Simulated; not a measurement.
Method: DFT PBE, scalar-relativistic, plane waves, PAW. Settings: cutoff 420 eV, Γ-centred meshes spaced at most about 0.3 Å⁻¹, and about 0.25 Å⁻¹ or finer for metals (2π included), Gaussian smearing. Spin is collinear.

These are static total energies at zero pressure.

Question: Order these relaxed structures of MoBr5 by energy, lowest first, with the energy over the lowest of them.
A.
(parallel moments up to 0.7 μB)
```xyz
12
Lattice="8.3049 0.0000 0.0000 -4.1525 7.1923 0.0000 0.0000 0.0000 8.9773" Properties=species:S:1:pos:R:3 pbc="T T T"
Mo    0.0000    4.7949    2.2443
Mo    4.1525    2.3974    6.7330
Br    2.0759    5.9934    2.2443
Br    0.0000    2.3978    2.2443
Br   -2.0759    5.9934    2.2443
Br    0.0000    4.7949    8.7460
Br    0.0000    4.7949    4.7199
Br    4.1525    4.7945    6.7330
Br    2.0766    1.1989    6.7330
Br    6.2284    1.1989    6.7330
Br    4.1525    2.3974    4.2573
Br    4.1525    2.3974    0.2313
```

B.
(parallel moments up to 0.7 μB)
```xyz
6
Lattice="-5.3914 5.3914 2.6301 5.3914 -5.3914 2.6301 5.3914 5.3914 -2.6301" Properties=species:S:1:pos:R:3 pbc="T T T"
Mo    0.0000    0.0000    0.0000
Br    3.6498    3.6498    2.6301
Br    1.7417    1.7417    0.0000
Br   -3.6498    3.6498    2.6301
Br    3.6498   -3.6498    2.6301
Br    0.0000    0.0000    2.6301
```

C.
(parallel moments up to 0.7 μB)
```xyz
6
Lattice="-4.4562 4.4562 2.6179 4.4562 -4.4562 2.6179 4.4562 4.4562 -2.6179" Properties=species:S:1:pos:R:3 pbc="T T T"
Mo    0.0000    0.0000    0.0000
Br    6.5555    0.7247    0.0000
Br    0.7247    2.3569    0.0000
Br   -2.0993    3.7315    2.6179
Br    3.7315    2.0993    2.6179
Br    0.0000    0.0000    2.6179
```

Answer: A (0 meV/atom), C (100 meV/atom), B (112 meV/atom). Forms: A P6_3/mmc; C I4/m; B I4/mmm. Counting Br atoms around Mo (those within 1.25 times the shortest such distance or 1.15 times the sum of covalent radii, 1.27 where that leaves under three): A has Mo 5; C has Mo 6; B has Mo 6. All come from invented guesses. The lowest form computed isn't among them: it has space group C2/m (No. 12), 35.6 Å³/atom and lies 18 meV/atom below the best shown.

For metals, differences of a few meV/atom aren't resolved. No dispersion correction is applied, so the spacing and binding between layers, chains or molecules are poorly described (P6_3/mmc, I4/m, I4/mmm), and this can change margins and order among such cells. Another magnetic order may lie lower. Cells relaxed within their symmetry can be saddle points. Some structure types and database cells were kept out of the candidates from the start, so a known form may be missing.
